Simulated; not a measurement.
All numbers below come from an electronic-structure code, DFT PBE, scalar-relativistic, plane waves, PAW. Cutoff 420 eV, Γ-centred meshes of about 0.25 Å⁻¹ or finer for metals and 0.3 Å⁻¹ for insulators (2π included), Gaussian smearing. No spin polarisation.

These are static total energies at zero pressure.

Compare these two cells of Ga2SbN3, each relaxed at this level.

A.

```cif
data_structure
_symmetry_space_group_name_H-M 'Imm2'
_symmetry_Int_Tables_number 44
_cell_length_a 3.2574
_cell_length_b 10.6850
_cell_length_c 4.7595
_cell_angle_alpha 90.000
_cell_angle_beta 90.000
_cell_angle_gamma 90.000
_cell_volume 165.66
loop_
_atom_site_label
_atom_site_type_symbol
_atom_site_symmetry_multiplicity
_atom_site_Wyckoff_symbol
_atom_site_fract_x
_atom_site_fract_y
_atom_site_fract_z
_atom_site_occupancy
Ga1 Ga 4 d 0.00000 0.32721 0.99742 1
Sb1 Sb 2 a 0.00000 0.00000 0.01738 1
N1 N 2 b 0.50000 0.00000 0.69002 1
N2 N 4 d 0.50000 0.30719 0.77388 1
```

B.

```cif
data_structure
_symmetry_space_group_name_H-M 'P3m1'
_symmetry_Int_Tables_number 156
_cell_length_a 3.2525
_cell_length_b 3.2525
_cell_length_c 9.1739
_cell_angle_alpha 90.000
_cell_angle_beta 90.000
_cell_angle_gamma 120.000
_cell_volume 84.04
loop_
_atom_site_label
_atom_site_type_symbol
_atom_site_symmetry_multiplicity
_atom_site_Wyckoff_symbol
_atom_site_fract_x
_atom_site_fract_y
_atom_site_fract_z
_atom_site_occupancy
Ga1 Ga 1 c 0.66667 0.33333 0.32919 1
Ga2 Ga 1 b 0.33333 0.66667 0.04324 1
Sb1 Sb 1 a 0.00000 0.00000 0.67994 1
N1 N 1 c 0.66667 0.33333 0.55295 1
N2 N 1 b 0.33333 0.66667 0.27256 1
N3 N 1 a 0.00000 0.00000 0.99212 1
```

**Question.** Which form is favoured at zero pressure, and by what margin per atom?

**Answer.** B is lower, by 21 meV/atom. A has space group Imm2 (No. 44), 13.8 Å³/atom and no gap on its mesh; B has space group P3m1 (No. 156), 14.0 Å³/atom and no gap. Counting N atoms around Ga and Sb (those within 1.25 times the shortest such distance or 1.15 times the sum of covalent radii, 1.27 where that leaves under three), A has Ga 4, Sb 4 and B has Ga 4, Sb 3. In A, Ga has 4 N at 1.95–2.06 Å; Sb has 2 N at 2.25 Å and 2 N at 2.39 Å; N on a site of symmetry mm2 is surrounded by 2 Ga at 2.06 Å and 2 Sb at 2.25 Å; 1 more site not described. In B, Ga on its first site has 4 N at 1.95–2.05 Å; Sb is surrounded by 3 N at 2.21 Å; around N on its first site lie 1 Ga at 2.05 Å and 3 Sb at 2.21 Å; 3 more sites not described. Both come from trial cells of a structure search, whose lowest cell (Cmc2_1, 13.9 Å³/atom) lies 71 meV/atom below the lower of the two.

The k mesh leaves some 4 meV/atom of noise in the energy of each metallic cell. No dispersion correction is applied, so the spacing and binding between layers, chains or molecules are poorly described (P3m1), and this can change margins and order among such cells. Spin–orbit coupling, which can matter for Sb, is left out. The zero gap of Imm2 may come from the functional, which often closes small gaps. Cells relaxed within their symmetry can be saddle points. Some structure types and database cells were kept out of the candidates from the start, so a known form may be missing.

Run times: 3 of the runs behind this (PBE cell relaxation; inputs of 6 to 12 atoms) took 81 s to 5.9 min of wall time each, on one thread of Intel Xeon Platinum 8375C (Ice Lake). Launch command: `dft run input.yaml --threads 1 --pin off --max-ram 2560MiB --backend cpu --events-out ev --progress --plain --runs-dir out`. The hosts were shared, and the program was a development build.
